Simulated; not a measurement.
Elements on the sites of an ideal hcp lattice, at a guessed lattice constant:

```
Li Ca Cu
1.0
     3.19813   -5.53932    0.00000
     3.19813    5.53932    0.00000
     0.00000    0.00000   10.23401
Li Ca Cu
6 4 6
Direct
  0.33333 0.16667 0.62500
  0.83333 0.16667 0.62500
  0.33333 0.66667 0.62500
  0.16667 0.33333 0.87500
  0.66667 0.83333 0.37500
  0.16667 0.83333 0.37500
  0.83333 0.66667 0.12500
  0.83333 0.66667 0.62500
  0.66667 0.83333 0.87500
  0.16667 0.83333 0.87500
  0.33333 0.16667 0.12500
  0.83333 0.16667 0.12500
  0.33333 0.66667 0.12500
  0.66667 0.33333 0.37500
  0.66667 0.33333 0.87500
  0.16667 0.33333 0.37500
```

Cell and atoms were relaxed without symmetry on coarser meshes and computed once more. These are results of an electronic-structure code, DFT PBEsol, scalar-relativistic, plane waves, PAW, not measurements.

Settings: cutoff 420 eV, Γ-centred mesh 6×7×4 on the computed 16-atom cell, Gaussian smearing of 0.10 eV; no spin polarisation.

The relaxation ran on 3×3×2 (shifted) and then 4×4×3 k points with a smearing of 0.1 eV, from sites shaken by 0.02 Å.

What does the relaxation give?

A volume of 19.62 Å³/atom and no gap on the mesh. It lies 0.03 eV/atom above the elements' standard states (static lattices, no corrections for gases). The atoms leave their sites by 1.09 Å (root mean square) and 1.90 Å at most, and the cell stretches by up to 23.7 % at fixed volume, so the lattice hasn't survived.

```
Li Ca Cu
1.0
     3.55324   -6.62172    0.01545
     2.50430    6.01314   -0.01798
    -0.00375   -0.02789    8.27083
Li Ca Cu
6 4 6
Direct
  0.31397 0.14721 0.57210
  0.99498 0.34898 0.60098
  0.42795 0.80573 0.62048
  0.35339 0.40219 0.83006
  0.58502 0.85851 0.27987
  0.20086 0.78757 0.32599
  0.59373 0.38527 0.15438
  0.79625 0.72760 0.53626
  0.78348 0.02202 0.94639
  0.13354 0.76798 0.92882
  0.04380 0.02818 0.21445
  0.93406 0.30870 0.27405
  0.26254 0.48550 0.10456
  0.65189 0.21425 0.46409
  0.63881 0.28250 0.76026
  0.28402 0.41780 0.39307
```

Cost: 2 runs of about 41 core-minutes in all (earlier runs that led there not counted), on Arm Neoverse V1 (shared hosts).